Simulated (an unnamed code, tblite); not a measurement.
# Sr₂CdSe₃ with GFN2-xTB from a Python script

These are simulated results from tblite 0.8.0, not measurements. The cell was built from a prototype and was relaxed with r2SCAN in plane waves (unnamed code). It may be hypothetical. All runs are without spin polarisation.

Space group I4/mmm (No. 139), tetragonal; a = 4.337 Å, c = 18.118 Å in the conventional setting, 28.39 Å³ an atom. Sr is surrounded by 6 Se at 2.97–3.19 Å; Se is surrounded by 1 Cd at 2.89 Å and 5 Sr at 3.07–3.19 Å; Se is surrounded by 2 Sr at 2.97 Å and 4 Cd at 3.07 Å; Cd is surrounded by 6 Se at 2.89–3.07 Å.

tblite solves periodic systems at the zone centre alone, so the script builds a cluster of 2×2×1 conventional cells (48 atoms), which folds in a coarse mesh of k points.

The script, run.py:

```python
import json
from ase import Atoms
from ase.build import make_supercell
from ase.units import Bohr, GPa, Hartree
from tblite.interface import Calculator

atoms = Atoms(['Sr', 'Se', 'Sr', 'Se', 'Cd', 'Se'],
              cell=[[-2.1683172, 2.1683172, 9.05899682], [2.1683172, -2.1683172, 9.05899682], [2.1683172, 2.1683172, -9.05899682]],
              scaled_positions=[[0.836034439, 0.836034439, 0.0], [0.659741149, 0.659741149, 0.0], [0.163965561, 0.163965561, 0.0], [0.0, 0.0, 0.0], [0.5, 0.5, 0.0], [0.340258851, 0.340258851, 0.0]],
              pbc=True)
cluster = make_supercell(atoms, [[0, 2, 2], [2, 0, 2], [1, 1, 0]])
calc = Calculator('GFN2-xTB', cluster.numbers, cluster.positions / Bohr, lattice=cluster.cell[:] / Bohr, periodic=cluster.pbc)
calc.set('temperature', 0.02 / Hartree)
calc.set('max-iter', 150)
res = calc.singlepoint()
levels = res.get('orbital-energies') * Hartree
nv = round(res.get('orbital-occupations').sum() / 2)
cells = len(cluster) // len(atoms)
out = {'energy_per_cell': res.get('energy') * Hartree / cells, 'homo': levels[nv - 1], 'lumo': levels[nv],
       'stress': (-res.get('virial') * Hartree / cluster.get_volume() / GPa).tolist(), 'charges': res.get('charges')[:len(atoms)].tolist(), 'electrons': 2 * nv / cells}
json.dump(out, open('results.json', 'w'))
for key, value in out.items():
    print(key, value)
```

Command: `python run.py`.

What it printed:

```
------------------------------------------------------------
  cycle        total energy    energy error   density error
------------------------------------------------------------
      1     -82.60885303624  -8.2720260E+01   6.5442258E-01
      2     -87.85990012746  -5.2510471E+00   1.1817200E+00
      3     -90.78748996429  -2.9275898E+00   4.0847353E-01
      4     -91.21576462539  -4.2827466E-01   4.1283909E-01
      5     -91.51516519404  -2.9940057E-01   2.9607496E-01
      6     -91.57423385281  -5.9068659E-02   8.1497065E-02
      7     -91.57875660300  -4.5227502E-03   4.5145639E-02
      8     -91.58298687986  -4.2302769E-03   3.2823364E-02
      9     -91.58652947892  -3.5425991E-03   1.1688382E-02
     10     -91.58657774634  -4.8267421E-05   1.0122207E-02
     11     -91.58760701061  -1.0292643E-03   4.2456245E-03
     12     -91.58783740145  -2.3039084E-04   3.0285462E-03
     13     -91.58783403138   3.3700756E-06   3.1189663E-03
     14     -91.58784642950  -1.2398126E-05   1.6349828E-03
     15     -91.58784461115   1.8183574E-06   1.0374614E-03
     16     -91.58782849003   1.6121118E-05   1.3349566E-03
     17     -91.58783373441  -5.2443784E-06   1.2350517E-03
     18     -91.58783352609   2.0831610E-07   1.2394886E-03
     19     -91.58782974046   3.7856328E-06   1.3073571E-03
     20     -91.58784676506  -1.7024601E-05   8.8998718E-04
     21     -91.58785157134  -4.8062833E-06   7.0517934E-04
     22     -91.58785029154   1.2798051E-06   7.7340886E-04
     23     -91.58785157916  -1.2876265E-06   7.0863714E-04
     24     -91.58785588545  -4.3062810E-06   3.6911490E-04
     25     -91.58785695416  -1.0687176E-06   1.3106654E-04
     26     -91.58785698367  -2.9511256E-08   9.9943718E-05
     27     -91.58785697673   6.9490511E-09   1.0599315E-04
     28     -91.58785697898  -2.2504310E-09   9.2718193E-05
     29     -91.58785699477  -1.5793731E-08   5.3873033E-05
     30     -91.58785700293  -8.1582527E-09   1.3321839E-05
------------------------------------------------------------

energy_per_cell -311.5290665064006
homo -10.81332133909316
lumo -10.327183730422004
stress [[2.231941885412528, 1.202404118804368e-07, -3.4359940706678256e-08], [1.2024041192839904e-07, 2.2319418854134865, -3.455893703294783e-08], [-3.435994071974817e-08, -3.455893697535553e-08, -3.432604507465113]]
charges [0.8003736082760444, -0.6782287742610358, 0.8003731072157968, -0.6040331280240546, 0.35973127411381656, -0.678226431225423]
electrons 24.0
```

The cycle table is in hartree for the whole cluster, and the lines after it are in eV (the energy for one cell). The printed stress is in GPa and positive in compression, and the pressure is its mean diagonal.

GFN2-xTB gives a gap of 0.49 eV. On the same cell, plane-wave PBE (unnamed code, 8×8×8 k points and the special points) gives a gap of 0.82 eV and r2SCAN a gap of 1.30 eV; on shared hosts these took about 38 and 78 core-seconds on the 6-atom cell. Semilocal gaps usually lie below measured ones. xTB was fitted to molecules, so gaps, charges and pressures of solids can be far off, and the gap also depends on the size of the cluster.

The same script was run on cells scaled at fixed shape and fractional coordinates:

```csv
volume (Å³/atom),energy (meV/atom),"pressure (GPa, positive in compression)",gap (eV)
24.99,40.8,4.03,0.97
26.69,10.5,1.78,0.73
28.39,0.0,0.34,0.49
30.10,4.4,-0.94,0.16
31.80,-21.4,-1.61,0.04
```

The pressure crosses zero near 28.8 Å³/atom, but the curve is too rough for a fit. Between some volumes the energy jumps against the pressure, likely to another self-consistent state.

xTB was fitted mostly to molecules, and a small cluster samples few k points, so gaps, pressures and kinks along a curve can be far from a solid's.

Spin-orbit coupling is left out.
